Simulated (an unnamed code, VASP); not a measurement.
Two plane-wave programs on AlN

```xyz
4
Lattice="1.6638 -2.6621 0.0000 1.6638 2.6621 0.0000 0.0000 0.0000 4.3259" Properties=species:S:1:pos:R:3 pbc="T T T"
Al    0.0000    0.0524    0.0506
Al    1.6638   -0.7861    2.2135
N     0.0000    0.0314    1.9826
N     1.6638   -0.7652    4.1456
```

Alike in both runs: functional PBEsol; k mesh 9 × 9 × 7; no spin polarisation.

The unnamed code relaxed the structure, and its values are those at the end. VASP's run is a single point on that final structure, the one shown.

|  | VASP | unnamed code |
| --- | --- | --- |
| version | VASP 6.6.1 | unnamed code |
| potentials or method | VASP PAW PBE potentials, release 64 (Al, N) | scalar-relativistic, plane waves, PAW |
| plane-wave cutoff (eV) | 520 | 520 |
| occupations | gaussian, width 0.01 eV | fixed |
| valence electrons in the cell | 16 | 16 |

The unnamed code gave:

```
gap on the k mesh at the Fermi level (eV) : 3.57
least direct gap on the mesh (eV)         : 3.57
pressure (GPa)                            : 10.0
rms of the force components (eV/Å)        : 0.004
```

Which values does VASP return?

gap on the k mesh at the Fermi level (eV): 3.58; least direct gap on the mesh (eV): 3.58; pressure (GPa): 10.0; rms of the force components (eV/Å): 0.005.

Caveats: the PAW data sets were made with another functional, which shifts forces and pressure a little (VASP); an odd mesh through Γ misses points on the zone boundary, where band edges often lie. PBEsol gaps usually lie below the measured ones, often by a third to a half.

How long it took:

- unnamed code: 14 s of wall time on 2 threads of an Arm Neoverse V2, started by `dft run input.yaml --threads 2 --pin off --max-ram 6144MiB --backend cpu --events-out ev --progress --plain --runs-dir out`.

Each run was timed once on a host shared with other jobs, which can slow it. The unnamed code's time covers its whole relaxation, of 5 steps. The unnamed code was a development build. These times show the scale of the cost.
